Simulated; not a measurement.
An ordered 4-atom cell of CuScO2 on the rocksalt lattice (R-3m) at its r2SCAN geometry, run in a PAW code at 4 levels of theory. The cell comes from a prototype generator: it can be a known phase or a hypothetical one. Spin polarisation is off.

The LDA input:
```yaml
crystal:
  lattice:
    - [1.5884614389, 0.9170986394, 4.924875029]
    - [-1.5884614389, 0.9170986394, 4.924875029]
    - [0.0, -1.8341972787, 4.924875029]
  atoms:
    - { symbol: Cu, position: [1.0, 0.0, 0.0] }
    - { symbol: Sc, position: [0.5, 0.5, 0.5] }
    - { symbol: O, position: [0.2393922636, 0.2393922636, 0.2393922636] }
    - { symbol: O, position: [0.7606077364, 0.7606077364, 0.7606077364] }
kpoints:
  mp_grid: { grid: [10, 10, 10] }
  band_path:
    path:
      - [0.0, 0.0, 0.0]
      - [0.5, 0.5, 0.5]
      - [0.8102153253, 0.1897846747, 0.5]
      - [0.5, -0.1897846747, 0.1897846747]
      - [0.5, 0.0, 0.0]
      - [0.3448923373, -0.3448923373, 0.0]
      - [0.6551076627, 0.0, 0.3448923373]
      - [0.5, 0.0, 0.5]
      - [-0.052083, 0.255208, 0.255208]
    npoints: 1
hamiltonian:
  xc: lda
scf:
  occupations: { method: fixed }
  n_extra_bands: 5
output:
  forces: true
  stress: true
  eigenvalues: true
```

Main results, then, where recorded, the levels near the gap in eV from the Fermi energy (columns number the bands from 0), one row a point of the path (Γ, T, H₂, H₀, L, S₀, S₂, F, (-0.052, 0.255, 0.255)):
```
Crystal: 4 atoms, lattice volume = 43.047 Å³
Symmetry: 12 space group operations
Space group: R-3m (ITA 166)
```
```
Basis set: ecut = 420 eV, 845 PW (Γ), FFT grids on a1−a3, a2−a3, a3
k-points: 116 of 1000
SCF 1 converged in 8 iterations: F = -9758.865379 eV  dr2 = 3.17e-8
Free energy (F): -9758.865379 eV
Fermi energy:    12.440284 eV
--- Forces (eV/Å), atoms counted from 1 ---
  atom   1  Cu      0.00000      0.00000      0.00000
  atom   2  Sc      0.00000      0.00000      0.00000
  atom   3  O       0.00000      0.00000    -0.06235
  atom   4  O       0.00000      0.00000      0.06235
--- Stress (GPa, compression-positive) ---
       -8.777065       0.000000       0.000000
        0.000000      -8.777065       0.000000
        0.000000       0.000000      -9.582881
  P = ⅓ Tr σ = -9.0457 GPa (-90.457 kbar)
```
```tsv
band_17	band_18	band_19	band_20	band_21	band_22	band_23
-1.231	-1.231	-0.701	-0.701	0.933	2.570	2.570
-1.129	-1.129	-0.183	-0.183	2.395	2.395	2.579
-0.988	-0.788	-0.168	-0.080	2.520	3.142	3.322
-0.988	-0.788	-0.168	-0.080	2.520	3.142	3.322
-0.739	-0.647	-0.178	-0.096	1.793	3.264	3.751
-0.867	-0.865	-0.182	-0.097	2.533	3.205	3.231
-0.867	-0.865	-0.182	-0.097	2.533	3.205	3.231
-0.747	-0.688	-0.394	-0.103	2.115	3.317	3.815
-0.878	-0.843	-0.194	0.009	1.893	3.307	3.415
```

With LDA the valence top lies at k = (-0.052, 0.255, 0.255) and the conduction bottom at Γ, 0.92 eV higher; the smallest vertical gap, at Γ, is 1.63 eV.

HSE06. Against the first input these blocks differ (the band path and keys that only write files left aside):
```yaml
kpoints:
  mp_grid: { grid: [6, 6, 6] }
hamiltonian:
  xc: hse06
```

```
Basis set: ecut = 420 eV, 845 PW (Γ), FFT grids on a1−a3, a2−a3, a3
k-points: 32 of 216
SCF 1 stopped early in 5 iterations: F = -9899.167024 eV  dr2 = 7.05e-6
Exchange kernel: α = 0.2500, screened, ω = 0.2079 Å⁻¹, Wigner–Seitz truncation, v(0) = 1044.4441 eV·Å³, q-mesh 6×6×6
SCF 2 stopped early in 7 iterations: F = -9898.556826 eV  dr2 = 6.94e-6
hybrid outer 1: dexx = +3.721e-2 eV, tail = 1.34e-4 eV
SCF 3 converged in 6 iterations: F = -9898.556254 eV  dr2 = 1.29e-9
hybrid outer 2: dexx = +2.345e-6 eV, tail = 7.73e-8 eV, Δε = 7.68e-3 eV, ΔF = 1.67e-2 eV/Å
SCF 4 converged in 2 iterations: F = -9898.556254 eV  dr2 = 7.15e-10
hybrid outer 3: dexx = +2.166e-9 eV, tail = 1.67e-9 eV, Δε = 2.81e-4 eV, ΔF = 2.49e-4 eV/Å
Free energy (F): -9898.556254 eV
Fermi energy:    11.518001 eV
--- Forces (eV/Å), atoms counted from 1 ---
  atom   1  Cu      0.00000      0.00000      0.00000
  atom   2  Sc      0.00000      0.00000      0.00000
  atom   3  O       0.00000      0.00000    -0.32092
  atom   4  O       0.00000      0.00000      0.32092
--- Stress (GPa, compression-positive) ---
       -0.140882       0.000000       0.000000
        0.000000      -0.140882       0.000000
        0.000000       0.000000       1.608865
  P = ⅓ Tr σ = 0.4424 GPa (4.424 kbar)
```
```tsv
band_17	band_18	band_19	band_20	band_21	band_22	band_23
-1.192	-1.192	-0.799	-0.799	2.931	4.688	4.688
-1.124	-1.124	-0.185	-0.185	4.528	4.528	4.642
-0.948	-0.751	-0.236	-0.114	4.580	5.280	5.506
-0.948	-0.751	-0.236	-0.114	4.580	5.280	5.506
-0.716	-0.598	-0.233	-0.145	3.792	5.438	6.024
-0.837	-0.809	-0.250	-0.134	4.599	5.360	5.395
-0.837	-0.809	-0.250	-0.134	4.599	5.360	5.395
-0.723	-0.657	-0.464	-0.123	4.037	5.528	6.095
-0.842	-0.798	-0.245	0.020	3.891	5.486	5.644
```

With HSE06 the valence top lies at k = (-0.052, 0.255, 0.255) and the conduction bottom at Γ, 2.91 eV higher; the smallest vertical gap, at Γ, is 3.73 eV. With the atoms held, the mean pressure is +0.4 GPa (compression positive). The stress of a hybrid is loosely converged here.

Q: Another run on the same cell gave
```
Basis set: ecut = 420 eV, 845 PW (Γ), FFT grids on a1−a3, a2−a3, a3
k-points: 32 of 216
SCF 1 stopped early in 5 iterations: F = -9899.165736 eV  dr2 = 6.02e-6
SCF 2 stopped early in 7 iterations: F = -9899.049364 eV  dr2 = 2.75e-6
hybrid outer 1: dexx = +1.162e-2 eV, tail = 2.26e-5 eV
SCF 3 converged in 5 iterations: F = -9899.049317 eV  dr2 = 1.51e-9
hybrid outer 2: dexx = +3.142e-7 eV, tail = 8.39e-9 eV, Δε = 2.01e-3 eV, ΔF = 5.81e-3 eV/Å
Free energy (F): -9899.049317 eV
Fermi energy:    11.877475 eV
--- Forces (eV/Å), atoms counted from 1 ---
  atom   1  Cu      0.00000      0.00000      0.00000
  atom   2  Sc      0.00000      0.00000      0.00000
  atom   3  O       0.00000      0.00000    -0.20124
  atom   4  O       0.00000      0.00000      0.20124
--- Stress (GPa, compression-positive) ---
        1.678900       0.000000       0.000000
        0.000000       1.678900       0.000000
        0.000000       0.000000       2.335774
  P = ⅓ Tr σ = 1.8979 GPa (18.979 kbar)
```
```tsv
band_17	band_18	band_19	band_20	band_21	band_22	band_23
-1.179	-1.179	-0.748	-0.748	2.507	4.230	4.230
-1.097	-1.097	-0.177	-0.177	4.062	4.062	4.211
-0.941	-0.740	-0.203	-0.096	4.145	4.816	5.018
-0.941	-0.740	-0.203	-0.096	4.145	4.816	5.018
-0.694	-0.595	-0.204	-0.121	3.385	4.952	5.491
-0.826	-0.806	-0.216	-0.115	4.161	4.886	4.919
-0.826	-0.806	-0.216	-0.115	4.161	4.886	4.919
-0.701	-0.645	-0.429	-0.115	3.668	5.033	5.559
-0.828	-0.794	-0.216	0.018	3.486	5.008	5.136
```
Which level of theory gave it?

A: It is DDH-PBE0, judged by the exchange loop and the size of the gap (a near hybrid could fit too), on 6×6×6; the blocks that differ from the first input, but for the band path:
```yaml
crystal:
  # lattice and atoms as above
  host: atoms
kpoints:
  mp_grid: { grid: [6, 6, 6] }
hamiltonian:
  xc:
    exchange: pbe
    correlation: pbe
    exx: { coeff: inverse_dielectric }
```
DDH-PBE0 gives an indirect gap of 2.49 eV, from k = (-0.052, 0.255, 0.255) to Γ; the least direct gap is 3.25 eV at Γ. The mean pressure at these positions is +1.9 GPa, compression counted positive. The stress of a hybrid is loosely converged here.

Q: Another run on the same cell gave
```
Basis set: ecut = 420 eV, 845 PW (Γ), FFT grids on a1−a3, a2−a3, a3
k-points: 32 of 216
SCF 1 stopped early in 5 iterations: F = -9899.166217 eV  dr2 = 7.02e-6
SCF 2 stopped early in 7 iterations: F = -9899.089668 eV  dr2 = 9.12e-6
hybrid outer 1: dexx = +5.316e-2 eV, tail = 1.60e-4 eV
SCF 3 converged in 7 iterations: F = -9899.089430 eV  dr2 = 2.89e-10
hybrid outer 2: dexx = +4.205e-6 eV, tail = 1.12e-7 eV, Δε = 6.63e-3 eV, ΔF = 9.80e-3 eV/Å
SCF 4 converged in 3 iterations: F = -9899.089431 eV  dr2 = 2.30e-10
hybrid outer 3: dexx = +4.763e-9 eV, tail = 6.24e-10 eV, Δε = 2.72e-4 eV, ΔF = 2.08e-4 eV/Å
Free energy (F): -9899.089431 eV
Fermi energy:    11.117721 eV
--- Forces (eV/Å), atoms counted from 1 ---
  atom   1  Cu      0.00000      0.00000      0.00000
  atom   2  Sc      0.00000      0.00000      0.00000
  atom   3  O       0.00000      0.00000    -0.32596
  atom   4  O       0.00000      0.00000      0.32596
--- Stress (GPa, compression-positive) ---
       -0.177454       0.000000       0.000000
        0.000000      -0.177454       0.000000
        0.000000       0.000000       1.555588
  P = ⅓ Tr σ = 0.4002 GPa (4.002 kbar)
```
```tsv
band_17	band_18	band_19	band_20	band_21	band_22	band_23
-1.205	-1.205	-0.811	-0.811	3.673	5.468	5.468
-1.135	-1.135	-0.181	-0.181	5.303	5.303	5.409
-0.959	-0.760	-0.242	-0.116	5.354	6.063	6.288
-0.959	-0.760	-0.242	-0.116	5.354	6.063	6.288
-0.725	-0.607	-0.236	-0.149	4.562	6.219	6.807
-0.847	-0.818	-0.256	-0.138	5.374	6.140	6.179
-0.847	-0.818	-0.256	-0.138	5.374	6.140	6.179
-0.732	-0.666	-0.473	-0.128	4.814	6.311	6.879
-0.852	-0.809	-0.247	0.021	4.659	6.273	6.428
```
Which level of theory gave it?

A: It is PBE0, judged by the exchange loop and the size of the gap (a near hybrid could fit too), on 6×6×6; the blocks that differ from the first input, but for the band path:
```yaml
kpoints:
  mp_grid: { grid: [6, 6, 6] }
hamiltonian:
  xc: pbe0
```
The PBE0 gap is indirect, 3.65 eV (k = (-0.052, 0.255, 0.255) to Γ), below the direct gap of 4.48 eV at Γ. The mean pressure at these positions is +0.4 GPa, compression counted positive. (The program warns that its thresholds are loose for a hybrid's stress.)

Small level splittings and stresses of the hybrids carry the error of their coarser meshes.

Totals of different functionals can't be compared.

Time and hardware: 8 timed runs behind this (inputs of 4 atoms) took 3.7 s to 2.5 min of wall time each (median 45 s), on 2 threads of Arm Neoverse V2. For example: PBE band structure, 3.7 s; LDA single point, 3.8 s; PBE relaxation, 17 s; r2SCAN relaxation, 20 s; PBE0 single point, 2.2 min; HSE06 single point, 2.3 min. Launch command: `dft run input.yaml --threads 2 --pin off --max-ram 2211MiB --backend cpu --events-out ev --progress --plain --runs-dir out`. The times give a sense of scale, and aren't a controlled comparison. The machines were shared, and the program was a development build.
